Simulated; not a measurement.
Computed with DFT PBE, scalar-relativistic, plane waves, PAW. Settings: cutoff 420 eV, Γ-centred meshes spaced at most about 0.3 Å⁻¹ (2π included), Gaussian smearing. No spin polarisation.

All energies are static (0 K, no zero-point motion).

Question: Order these relaxed structures of Sb₂TeO₅ by energy, lowest first, with the energy over the lowest of them.
A.

```
CELL_PARAMETERS angstrom
2.09981 -6.86030 0.00000
2.09981 6.86030 0.00000
0.00000 0.00000 12.14975
ATOMIC_POSITIONS crystal
Sb 0.84601 0.15399 0.97519
Sb 0.84601 0.15399 0.52481
Sb 0.15399 0.84601 0.47519
Sb 0.15399 0.84601 0.02481
Te 0.20917 0.79083 0.75000
Te 0.79083 0.20917 0.25000
O 0.11140 0.88860 0.86574
O 0.29741 0.70259 0.97917
O 0.11140 0.88860 0.63426
O 0.29741 0.70259 0.52083
O 0.72569 0.27431 0.75000
O 0.88860 0.11140 0.36574
O 0.70259 0.29741 0.47917
O 0.88860 0.11140 0.13426
O 0.70259 0.29741 0.02083
O 0.27431 0.72569 0.25000
```

B.

```
CELL_PARAMETERS angstrom
4.07342 0.00000 0.00000
-0.56853 6.04068 0.00000
-1.97376 -2.46230 5.61756
ATOMIC_POSITIONS crystal
Sb 0.69103 0.42166 0.07823
Sb 0.04080 0.92588 0.00666
Te 0.08303 0.16455 0.59069
O 0.13275 0.28837 0.14109
O 0.55227 0.98999 0.02769
O 0.20912 0.93266 0.34364
O 0.87662 0.92066 0.67218
O 0.91436 0.57375 0.88362
```

C.

```
CELL_PARAMETERS angstrom
0.00000 8.82155 3.08563
2.74392 0.00000 3.08563
2.74392 8.82155 0.00000
ATOMIC_POSITIONS crystal
Sb 0.31049 0.94547 0.05453
Sb 0.94547 0.31049 0.68951
Te 0.40777 0.40777 0.59223
O 0.70803 0.70803 0.29197
O 0.29098 0.52301 0.47699
O 0.26610 0.26610 0.23390
O 0.52301 0.29098 0.70902
O 0.76610 0.76610 0.73390
```

Answer: A (0 meV/atom), B (118 meV/atom), C (145 meV/atom). Forms: A Cmcm; B P1; C Fmm2. Counting O atoms around Sb and Te (those within 1.25 times the shortest such distance or 1.15 times the sum of covalent radii; a plus sign parts nearer from farther groups; a slash parts the counts of unlike sites): A has Sb 4, Te 4; B has Sb 2+2/6, Te 2; C has Sb 3, Te 1+2. All come from invented guesses.

Weakly bound directions are ill-defined at this level, which has no dispersion term (Cmcm, Fmm2), and this can change margins and order among such cells. Spin–orbit coupling, which can matter for Sb and Te, is left out. Cells relaxed within their symmetry can be saddle points. Some candidate types were left out of the draw beforehand, so a known form may be missing.
